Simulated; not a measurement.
# Structure search: one TeO5 candidate

The calculation used an electronic-structure code, DFT PBE, scalar-relativistic, plane waves, PAW. Cutoff 420 eV, Gaussian smearing, Γ-centred meshes. Cell and atoms relax first on a coarse mesh, the cell is then made exact in the group found at 0.06 to 0.08 Å, and last on a converged mesh; the steps can't lower the symmetry of their start. No spin polarisation.

The guess for TeO5 was proposed by analogy with related compounds (R-3c, No. 167). Its size is a guess.

```yaml
crystal:
  lattice:
    - [2.90000, 1.67432, 5.00000]
    - [-2.90000, 1.67432, 5.00000]
    - [0.00000, -3.34863, 5.00000]
  atoms:
    - { symbol: Te, position: [0.00000, 0.00000, 0.00000] }
    - { symbol: Te, position: [0.50000, 0.50000, 0.50000] }
    - { symbol: O, position: [0.20900, 0.20900, 0.20900] }
    - { symbol: O, position: [0.29100, 0.29100, 0.29100] }
    - { symbol: O, position: [0.79100, 0.79100, 0.79100] }
    - { symbol: O, position: [0.70900, 0.70900, 0.70900] }
    - { symbol: O, position: [0.18000, 0.32000, 0.75000] }
    - { symbol: O, position: [0.82000, 0.68000, 0.25000] }
    - { symbol: O, position: [0.25000, 0.82000, 0.68000] }
    - { symbol: O, position: [0.75000, 0.18000, 0.32000] }
    - { symbol: O, position: [0.32000, 0.75000, 0.18000] }
    - { symbol: O, position: [0.68000, 0.25000, 0.82000] }
```

Formation energies are uncorrected and refer to the elements' standard structures at the same level (O₂ as a molecule).

Question: Where does the relaxation end?

Answer: The symmetry goes from R-3c (No. 167) to R-3m (No. 166), and the primitive cell from 12 to 6 atoms. The volume per atom shrinks by 6.4 %, from 12.1 to 11.4 Å³. The shortest distance goes from 1.23 Å (O–O) to 1.18 Å (O–O). The end holds O–O pairs (shortest 1.18 Å, as in O₂). The end is written in a standard setting, so origin, axes and order of atoms can differ from the start's. Conventional cell: a = 5.731 Å, c = 7.193 Å. Te is surrounded by 6 O at 2.04 Å; around O on a site of symmetry 3m lies 1 O at 1.18 Å; O on a site of symmetry 2/m has 2 Te at 2.04 Å.

```cif
data_structure
_symmetry_space_group_name_H-M 'P 1'
_symmetry_Int_Tables_number 1
_cell_length_a 4.0862
_cell_length_b 4.0862
_cell_length_c 4.0862
_cell_angle_alpha 89.057
_cell_angle_beta 89.057
_cell_angle_gamma 89.057
_cell_volume 68.20
loop_
_atom_site_label
_atom_site_type_symbol
_atom_site_fract_x
_atom_site_fract_y
_atom_site_fract_z
_atom_site_occupancy
Te1 Te 0.00000 0.00000 0.00000 1
O1 O 0.41771 0.41771 0.41771 1
O2 O 0.58229 0.58229 0.58229 1
O3 O 0.50000 0.00000 0.00000 1
O4 O 0.00000 0.50000 0.00000 1
O5 O 0.00000 0.00000 0.50000 1
```

Question: Give its energy and gap.

Answer:

- Formation energy: −0.08 eV/atom
- Gap on the 6×6×6 mesh of the 6-atom cell: 0 eV (a metal)

The last run used Gaussian smearing of 0.10 eV. Spin–orbit coupling, which can matter for Te, is left out. The reference form of Te is held partly by dispersion forces, which this level lacks. A structure relaxed within its symmetry needn't be a true minimum. Another cell of the same search, in P-31m, lies 0.33 eV/atom lower, so this cell isn't the stable form at this level.

Run times: 3 of the runs behind this (PBE cell relaxation; inputs of 6 to 12 atoms) needed 46 to 68 s of wall time each, on one thread of AMD EPYC 7R43 (Zen 3). Launch command: `dft run input.yaml --threads 1 --pin off --max-ram 2560MiB --backend cpu --events-out ev --progress --plain --runs-dir out`. The hosts were shared with other jobs. The program was a development build.
